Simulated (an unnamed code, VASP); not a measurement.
# AlN (P6_3mc): VASP beside the unnamed code, part 2 of 2

One calculation is typed for both programs; each brings its own data sets. How far apart do they land? Of the first pair: The cell is taken from a series of runs on this material, whose earlier steps may have relaxed, scaled, displaced or heated it; both programs get it as it stands.

VASP 6.6.1 and the unnamed code.

So far. Step 3 (VASP: single point, PBE, pair 1): The run ends at a pressure of -0.36 GPa, with forces up to 0.0085 eV/Å.

## 6. VASP: single point, PBE, start cell, pair 2

Level of this step: PBE; plane waves and PAW (Al, N) (VASP).

The same cell, functional, mesh and smearing now go to VASP, with its own data sets.

The input, INCAR:

```
SYSTEM = AlN
PREC = Accurate
ENCUT = 520
EDIFF = 1E-06
NELM = 120
ISMEAR = -1
SIGMA = 0.01
LREAL = Auto
ALGO = Normal
GGA = PE
NBANDS = 264
LORBIT = 11
LWAVE = .FALSE.
LCHARG = .FALSE.
ISIF = 2
LASPH = .TRUE.
GGA_COMPAT = .FALSE.
EFERMI = MIDGAP
NCORE = 2
```

The input, POSCAR:

```
AlN
1.0
    9.3908849774      5.4218299696      0.0000000000
   -9.3908849774      5.4218299696      0.0000000000
    0.0000000000      0.0000000000     10.0355826742
Al N
48 48
Direct
    0.9956122276      0.1582926356      0.2515570926
    0.1586189138      0.9983806611      0.2498189773
    0.3339780909      0.3291847195      0.2564217827
    0.9959235177      0.3319652228      0.4931473499
    0.1746397079      0.1715743951      0.4974842181
    0.3312909499      0.0029023041      0.4936348153
    0.9932098704      0.1608082388      0.7460982828
    0.1643681335      0.9960941099      0.7571839371
    0.3349084977      0.3312426026      0.7572998247
    0.9947253017      0.3259562781      0.9965100508
    0.1678119400      0.1680527054      0.0079597098
    0.3283893152      0.9922332439      0.9970414599
    0.0000716916      0.6699236827      0.2429380614
    0.1691411717      0.4941793345      0.2502685775
    0.3293428038      0.8314248771      0.2571517852
    0.9999894420      0.8375816411      0.5066228006
    0.1735396518      0.6719912899      0.5043545716
    0.3319515751      0.5050320679      0.5049711775
    0.9946081119      0.6582880542      0.7507321941
    0.1688381103      0.5065283288      0.7451261419
    0.3416229315      0.8390765806      0.7494830389
    0.9962246134      0.8289323954      0.0067194231
    0.1606013909      0.6602288500      0.9958909537
    0.3323543728      0.4992910357      0.0080247783
    0.5060420012      0.1723001859      0.2452502341
    0.6639282201      0.9953100851      0.2567507123
    0.8315435685      0.3340127170      0.2577152801
    0.4929846050      0.3261777488      0.5023263884
    0.6631662284      0.1589056597      0.5033707722
    0.8330869368      0.9967234824      0.4929064072
[... 60 atom lines left out ...]
    0.5082204114      0.8393449016      0.6912793432
    0.6625298810      0.6652244087      0.6978212653
    0.8417110640      0.5039484349      0.6923070863
    0.5048215554      0.6750712181      0.9397687515
    0.6607788010      0.4970664348      0.9466466780
    0.8384509965      0.8387814233      0.9464414084
```

The input, KPOINTS:

```
Automatic mesh
0
Gamma
1 1 1
0 0 0
```

PAW data sets: Al and N (PBE family, release 64).

Run with:

```bash
> mpirun -np 8 vasp_gam
```

Numbers of over 12 decimals in the logs are rounded to 6 here.

The program printed:

```text
[... set-up lines as in an earlier step ...]
 entering main loop
       N       E                     dE             d eps       ncg     rms          rms(c)
DAV:   1     0.271001198832E+04    0.27100E+04   -0.20358E+05   528   0.140E+03
DAV:   2    -0.529539725102E+03   -0.32396E+04   -0.30515E+04   688   0.315E+02
DAV:   3    -0.817335825666E+03   -0.28780E+03   -0.28520E+03   632   0.976E+01
DAV:   4    -0.823244435253E+03   -0.59086E+01   -0.58854E+01   632   0.153E+01
[...]
DAV:  14    -0.708449434340E+03   -0.56625E-05   -0.40201E-05   608   0.161E-02    0.189E-02
DAV:  15    -0.708449440623E+03   -0.62827E-05   -0.21057E-05   576   0.928E-03    0.572E-03
DAV:  16    -0.708449440503E+03    0.11936E-06   -0.14341E-06   440   0.328E-03
   1 F= -.70844944E+03 E0= -.70844944E+03  d E =0.000000E+00
```

OUTCAR, selected parts (step 6):

```text
  FREE ENERGIE OF THE ION-ELECTRON SYSTEM (eV)
  ---------------------------------------------------
  free  energy   TOTEN  =      -708.4494405035 eV

  energy  without entropy=     -708.4494405035  energy(sigma->0) =     -708.44944050
```

The run ends at a pressure of 1.26 GPa, with forces up to 3.3 eV/Å.

## 7. Differences

Forces on 9 of the 96 atoms, those with the largest forces and the largest differences (eV/Å; atoms numbered as in POSCAR):

```
atom         unnamed x, y, z            VASP x, y, z
 Al2     1.911, 1.662, 0.509     1.912, 1.665, 0.511
Al19    -0.780, 3.015, 0.497    -0.782, 3.024, 0.504
Al23     0.784, 2.111, 1.675     0.783, 2.117, 1.674
Al31   0.226, -0.369, -3.279   0.229, -0.370, -3.291
Al42   -2.198, 0.333, -0.779   -2.200, 0.331, -0.765
 N53  -2.231, -1.436, -0.198  -2.239, -1.442, -0.198
 N72  -0.312, -2.031, -1.987  -0.311, -2.039, -1.993
 N82     0.568, 0.602, 2.455     0.566, 0.601, 2.468
 N93   -1.029, -2.206, 0.234   -1.033, -2.218, 0.226
```

The forces differ by 4.0 meV/Å r.m.s., which is 0.4 % of the r.m.s. force of 1.043 eV/Å (both taken over all components).

## 8. The unnamed code: relaxation, PBE

This run makes the geometry at which the two programs are then compared.

The structure compared here is the end of the unnamed-code relaxation.

This is the run of step 5 again, met here at its other cell.

## 9. VASP: single point, PBE, relaxed atoms in a fixed cell, pair 3

The same cell, functional, mesh and smearing now go to VASP, with its own data sets.

INCAR is that of step 6.

The input, POSCAR:

```
AlN
1.0
    9.3908849774      5.4218299696      0.0000000000
   -9.3908849774      5.4218299696      0.0000000000
    0.0000000000      0.0000000000     10.0355826742
Al N
48 48
Direct
    0.9999449539      0.1665928936      0.2516046088
    0.1666116206      0.9999262269      0.2516046088
    0.3332782872      0.3332595603      0.2516046088
    0.9999449539      0.3332595603      0.5016046088
    0.1666116206      0.1665928936      0.5016046088
    0.3332782872      0.9999262269      0.5016046088
    0.9999449539      0.1665928936      0.7516046088
    0.1666116206      0.9999262269      0.7516046088
    0.3332782872      0.3332595603      0.7516046088
    0.9999449539      0.3332595603      0.0016046089
    0.1666116206      0.1665928936      0.0016046089
    0.3332782872      0.9999262269      0.0016046089
    0.9999449539      0.6665928936      0.2516046088
    0.1666116206      0.4999262269      0.2516046088
    0.3332782872      0.8332595603      0.2516046088
    0.9999449539      0.8332595603      0.5016046088
    0.1666116206      0.6665928936      0.5016046088
    0.3332782872      0.4999262269      0.5016046088
    0.9999449539      0.6665928936      0.7516046088
    0.1666116206      0.4999262269      0.7516046088
    0.3332782872      0.8332595603      0.7516046088
    0.9999449539      0.8332595603      0.0016046089
    0.1666116206      0.6665928936      0.0016046089
    0.3332782872      0.4999262269      0.0016046088
    0.4999449539      0.1665928936      0.2516046088
    0.6666116206      0.9999262269      0.2516046088
    0.8332782872      0.3332595603      0.2516046088
    0.4999449539      0.3332595603      0.5016046088
    0.6666116206      0.1665928936      0.5016046088
    0.8332782872      0.9999262269      0.5016046088
[... 60 atom lines left out ...]
    0.4999449539      0.8332595603      0.6924615765
    0.6666116206      0.6665928936      0.6924615765
    0.8332782872      0.4999262269      0.6924615765
    0.4999449539      0.6665928936      0.9424615765
    0.6666116206      0.4999262269      0.9424615765
    0.8332782872      0.8332595603      0.9424615765
```

KPOINTS is that of step 6.

Run with:

```bash
> mpirun -np 8 vasp_gam
```

The program printed:

```text
[... set-up lines as in an earlier step ...]
 entering main loop
       N       E                     dE             d eps       ncg     rms          rms(c)
DAV:   1     0.270337471730E+04    0.27034E+04   -0.20348E+05   528   0.140E+03
DAV:   2    -0.529479814299E+03   -0.32329E+04   -0.30325E+04   680   0.314E+02
DAV:   3    -0.820737548793E+03   -0.29126E+03   -0.28868E+03   632   0.975E+01
DAV:   4    -0.826701255840E+03   -0.59637E+01   -0.59421E+01   632   0.151E+01
[...]
DAV:  12    -0.714267562330E+03   -0.68795E-04   -0.18846E-04   560   0.301E-02    0.314E-02
DAV:  13    -0.714267554039E+03    0.82909E-05   -0.16318E-04   616   0.205E-02    0.219E-02
DAV:  14    -0.714267554940E+03   -0.90145E-06   -0.62177E-06   576   0.512E-03
   1 F= -.71426755E+03 E0= -.71426755E+03  d E =0.000000E+00
```

From OUTCAR (step 9):

```text
  FREE ENERGIE OF THE ION-ELECTRON SYSTEM (eV)
  ---------------------------------------------------
  free  energy   TOTEN  =      -714.2675549404 eV

  energy  without entropy=     -714.2675549404  energy(sigma->0) =     -714.26755494
```

The run ends at a pressure of -0.37 GPa, with forces up to 8.3e-4 eV/Å.

## 10. Side by side

Both answers:

```
              quantity  unnamed  VASP  difference
gap on the k mesh (eV)   4.030  4.040      -0.009
```

A gap on the mesh is an upper bound, since the band edges may lie between its points.

## 11. Results

```
difference in gap on the k mesh (single point, PBE, pair 1)                                : -0.0092 eV
r.m.s. force difference (single point, PBE, start cell, pair 2)                            : 0.39 % of the r.m.s. force
difference in gap on the k mesh (single point, PBE, relaxed atoms in a fixed cell, pair 3) : -0.0092 eV
```

What this shows: The r.m.s. force difference is 0.39 % of the r.m.s. force (single point, PBE, start cell, pair 2), within the 3 % picked in this series as the mark of a large difference. Such differences can come from data sets, numerical settings and the points named under the comparisons, not from the functional's error against experiment.

[Lines on the potential files, build, host, timing and source positions are cut from VASP's logs without a mark.]

[Logs are printed without paths, hosts, clocks, repeated set-up lines and the standing remarks that a program may print on its own settings, such as how far it seeks lower states.]

[Hosts, paths, dates, database ids (printed as entryN), source tags and the programs' standing remarks are cut or masked in the printed files.]

[VASP runs that did not converge can be left out without a line of their own.]
